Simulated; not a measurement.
# Relaxing an invented La3Hf2O3 structure

Computed with an electronic-structure code, DFT PBE, scalar-relativistic, plane waves, PAW. Cutoff 420 eV, Gaussian smearing, Γ-centred meshes. Cell and atoms relax first on a coarse mesh, the cell is then made exact in the group found at 0.06 to 0.08 Å, and last on a converged mesh; the steps can't lower the symmetry of their start. No spin polarisation.

The guess for La3Hf2O3 was made by a generator: random cell by space group and Wyckoff sites (R3m, No. 160). The dimensions are guesses.

```
CELL_PARAMETERS angstrom
3.56432 2.05786 3.80539
-3.56432 2.05786 3.80539
0.00000 -4.11572 3.80539
ATOMIC_POSITIONS crystal
La 0.41330 0.95473 0.41330
La 0.41330 0.41330 0.95473
La 0.95473 0.41330 0.41330
Hf 0.11658 0.11658 0.11658
Hf 0.86409 0.86409 0.86409
O 0.62081 0.13604 0.62081
O 0.62081 0.62081 0.13604
O 0.13604 0.62081 0.62081
```

Energies over the elements count from the elements' standard structures at the same level (O₂ as a molecule), with no fitted energy shifts.

**Question.** Describe the relaxed structure.

**Answer.** The symmetry stays R3m (No. 160). The volume per atom grows by 7.2 %, from 20.9 to 22.5 Å³. The shortest distance goes from 2.27 Å (Hf–O and La–O) to 2.09 Å (Hf–O). Conventional cell: a = 7.420 Å, c = 11.301 Å. Around La lie 3 O at 2.41–2.53 Å, 1 Hf at 2.99 Å, 1 Hf at 3.40 Å, 2 La at 3.52 Å, 2 Hf at 3.85 Å, 2 La at 3.90 Å and 2 Hf at 4.12 Å; Hf on its first site is surrounded by 1 Hf at 2.84 Å, 3 La at 2.99 Å, 9 O at 3.76–3.77 Å and 6 La at 4.12 Å; around Hf on its second site lie 3 O at 2.09 Å, 1 Hf at 2.84 Å, 3 La at 3.40 Å and 6 La at 3.85 Å; O has 1 Hf at 2.09 Å and 3 La at 2.41–2.53 Å.

Space group R3m:H (No. 160). a = 7.420 Å, b = 7.420 Å, c = 11.301 Å, α = 90.00°, β = 90.00°, γ = 120.00°
| atom | site | symmetry | x | y | z |
| --- | --- | --- | --- | --- | --- |
| La | 9b | .m | 0.1752 | 0.8248 | 0.2624 |
| Hf | 3a | 3m | 0.3333 | 0.6667 | 0.7550 |
| Hf | 3a | 3m | 0.3333 | 0.6667 | 0.5038 |
| O | 9b | .m | 0.5061 | 0.4939 | 0.1423 |

**Question.** How does it come out in energy, and is it a metal?

**Answer.** The energy over the elements is −1.54 eV/atom. The gap on the 6×6×6 mesh of the 8-atom cell is 0 eV (a metal).

The last run used Gaussian smearing of 0.10 eV. Spin–orbit coupling, which can matter for Hf, is left out. An odd number of electrons in the primitive cell allows no gap without spin; a larger cell or a magnetic state could open one. The cell is a metal run without spin; a magnetic state may lie lower. A structure relaxed within its symmetry needn't be a true minimum. Another cell of the same search, in R-3m, lies 256 meV/atom lower, so this cell isn't the stable form at this level.

Run times: 3 of the runs behind this (PBE cell relaxation; inputs of 8 atoms) needed 74 s to 7.3 min of wall time each, on one thread of Arm Neoverse V2. Launch command: `dft run input.yaml --threads 1 --pin off --max-ram 2560MiB --backend cpu --events-out ev --progress --plain --runs-dir out`. The hosts were shared, so the times are rough. The program was a development build.
